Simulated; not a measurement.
An input:

```yaml
crystal:
  lattice:
    - [0.0, 2.7447024561, 2.7447024561]
    - [2.7447024561, 0.0, 2.7447024561]
    - [2.7447024561, 2.7447024561, 0.0]
  atoms:
    - { symbol: Cu, position: [0.125, 0.125, 0.125] }
    - { symbol: Cu, position: [0.875, 0.875, 0.875] }
hamiltonian:
  xc: revpbe
  pseudopotentials:
    kind: paw
    paw:
      Cu: "pseudopotentials/Cu.paw"
basis:
  ecutwfc: 420
  fft_grid_basis: typed
kpoints:
  mp_grid: { grid: [11, 11, 11], shift: [0, 0, 0] }
magnetization:
  spin_polarized: false
scf:
  occupations: { method: fermi_dirac, width: 0.1 }
  lower_state_search: "off"
output:
  stress: true
```

Terminal output

```
Engine: dft, aarch64-unknown-linux-gnu
Pseudopotentials: kind: paw
Pseudopotential: Cu, paw, valence charge 19, recommended cutoff 420 eV (normal) 
Functional definition: revPBE
  parameter kappa = 1.245
  parameter beta = 0.06672455060314922
  exchange = pbe_x(kappa = kappa, mu = beta*pi^2/3)
  correlation = pbe_c(beta = beta)
Crystal: 2 atoms, lattice volume = 41.354 Å³
Basis set: ecut = 420 eV, 869 PW (Γ)
Bands: 23, of which v1, the nominal top of the filled ones, is band 19 counted from 1 (18 counted from 0)
Symmetry: 48 space group operations
Space group: Fd-3m (ITA 227), of the structure as read, at distance tolerance 3.5e-5 Å
k-points: 56 of 1331
Non-local potential: Cu, projectors of the file, l = 0: 3, l = 1: 2, l = 2: 3, l = 3: 1
PAW form: soft (Blöchl's): semilocal exchange-correlation on the pseudo side does not see the compensation charge
PAW frozen core: Cu, regenerated for the run's functional, and the local potential with it (the file was generated under x = pbe(κ = 0.804, μ = 0.2195149727645171), c = pbe(β = 0.06672455060314922))
PAW one-centre angular grid: Cu, 590 points (default); XC on 64 Gauss nodes
Initial density: superposition of atomic densities (neutral atoms: chi_scale 0, normalization atom), corrected by the library's trained network
Initial wavefunctions: pseudopotential atomic-orbital guess
Functional: x = revpbe(κ = 1.245, μ = 0.2195149727645171), c = pbe(β = 0.06672455060314922)
SCF iter   1: F=—  HF=-13255.787871 eV  |F-HF|=—  |Δ(HF+E_count)|=         —  Δρ=1.10e-2  dr2=3.13e-2  ethr=1.77e-3  ⟨swp⟩=5.1  Hψ=4885  notcnv=0
SCF iter   2: F=—  HF=-13255.786647 eV  |F-HF|=—  |Δ(HF+E_count)|=   1.22e-3  Δρ=7.63e-3  dr2=1.08e-2  ethr=8.23e-5  ⟨swp⟩=2.0  Hψ=2544  notcnv=0
SCF iter   3: F=—  HF=-13255.782431 eV  |F-HF|=—  |Δ(HF+E_count)|=   4.22e-3  Δρ=7.14e-4  dr2=2.57e-4  ethr=2.84e-5  ⟨swp⟩=2.0  Hψ=1964  notcnv=0
SCF iter   4: F=—  HF=-13255.782325 eV  |F-HF|=—  |Δ(HF+E_count)|=   1.06e-4  Δρ=5.12e-4  dr2=5.05e-5  ethr=6.76e-7  ⟨swp⟩=2.0  Hψ=1931  notcnv=0
SCF iter   5: F=—  HF=-13255.782333 eV  |F-HF|=—  |Δ(HF+E_count)|=   7.51e-6  Δρ=9.54e-5  dr2=1.60e-6  ethr=1.33e-7  ⟨swp⟩=2.0  Hψ=1869  notcnv=0
SCF iter   6: F=-13255.782334 eV  HF=-13255.782334 eV  |F-HF|=2.02e-8  |Δ(HF+E_count)|=   9.83e-7  Δρ=1.16e-5  dr2=5.74e-8  ethr=2.63e-10  ⟨swp⟩=3.3  Hψ=5580  notcnv=0
SCF 1 converged in 6 iterations: F = -13255.782334 eV  dr2 = 5.74e-8
SCF converged after 6 iterations
Free energy (F): -13255.782334 eV
Harris-Foulkes:  -13255.782334 eV  (|F-HF|=2.02e-8)
Internal energy: -13255.754883 eV  (E = F + TS)
E sigma→0 (E₀):  -13255.768608 eV
Entropy (-TS):   -0.027451 eV (-13.725 meV/atom)
Fermi energy:    7.569182 eV
--- Per-component energies (eV) ---
  E_band       = -1039.288088
  E_kinetic    = 597.830362
  E_local      = -10767.404340  (includes V_loc(G=0)·N_el)
  E_nonlocal   = 789.448800
  E_hartree    = 4743.371971
  E_xc         = -174.702724
  E_vxc        = -224.666462  (∫ρ·V_xc dr)
  E_paw        = -3343.132743  (= ΣΔE_a)
  E_vpaw       = -921.217618  (= ΣTr[D̂ρ^β])
  E_aug_tail   = 0.000646  (compensation charges beyond the density's cutoff)
  E_ewald      = -5101.106948
  E_core_change = -0.059906  (= ΣΔE_core)
  E_smearing   = -0.027451  (= −TS)
  E_closure    = 0.000000  (closes the sum)
  Σ components = -13255.782334   (vs F -13255.782334, Δ=0.00e0)
--- Stress (GPa, compression-positive) ---
       -1.684523      -0.000000      -0.000000
        0.000000      -1.684523       0.000000
        0.000000      -0.000000      -1.684523
  P = ⅓ Tr σ = -1.6845 GPa (-16.845 kbar)
```

The revPBE equation of state behind this (2 atoms in its input) took 1.4 s of wall time on 2 threads of Arm Neoverse V2. The host was shared, and the program was a development build.
